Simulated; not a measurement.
The elements of this relaxed trial crystal are hidden behind letters.

```
lattice vectors (Å)
   3.8297   -2.1875    0.0000
   3.8297    2.1875    0.0000
  -2.7382    0.0000    4.4331
fractional positions
X 0.9108 0.0892 0.7500
X 0.0892 0.9108 0.2500
Z 0.4246 0.2421 0.2496
Z 0.2421 0.4246 0.7496
Z 0.7579 0.5754 0.2504
Z 0.5754 0.7579 0.7504
```

The calculation used DFT PBE, scalar-relativistic, plane waves, PAW. Cutoff 420 eV, Γ-centred 10×10×8 mesh (6-atom cell), Gaussian smearing of 0.10 eV, no spin polarisation.

* Space group: C2/c (No. 15)
* Conventional cell: a = 7.659 Å, b = 4.375 Å, c = 5.211 Å, β = 121.7°
* Volume per atom: 12.38 Å³
* Density: 6.94 g/cm³
* Energy over the elements: 0.00 eV/atom
* Gap on the 10×10×8 mesh of the 6-atom cell: 0 eV (a metal)

Energies are uncorrected and count from the elements' standard states at the same level.

Task: X is a p-block element of period 3 and Z is a d-block element of period 4. Which elements are they?

Result: X = Si, Z = Cu, so the formula is Cu2Si. Density times volume gives a mean mass of 6.94 × 12.38/1.6605 = 51.7 u per atom, and this set has 51.7 u. Among the elements that the hints allow, noble gases aside, only these give it. Around Si lie 10 Cu at 2.52–2.63 Å and 2 Si at 2.72 Å; Cu has 5 Si at 2.52–2.63 Å and 7 Cu at 2.53–2.72 Å.

A later test with randomly moved atoms came back to the same energy, though modes that don't fit the test's cell weren't probed.

Wall-clock times with 6 atoms in the input, where recorded: PBE single point, 1.9 s; PBE cell relaxation, 22 s. They ran on 4 threads of Arm Neoverse V2. Launch command: `dft run input.yaml --threads 4 --pin off --max-ram 8192MiB --backend cpu --events-out ev --progress --plain --runs-dir out`. Each time covers all that its run computed. The hosts were shared, so the times are rough. The program was a development build.
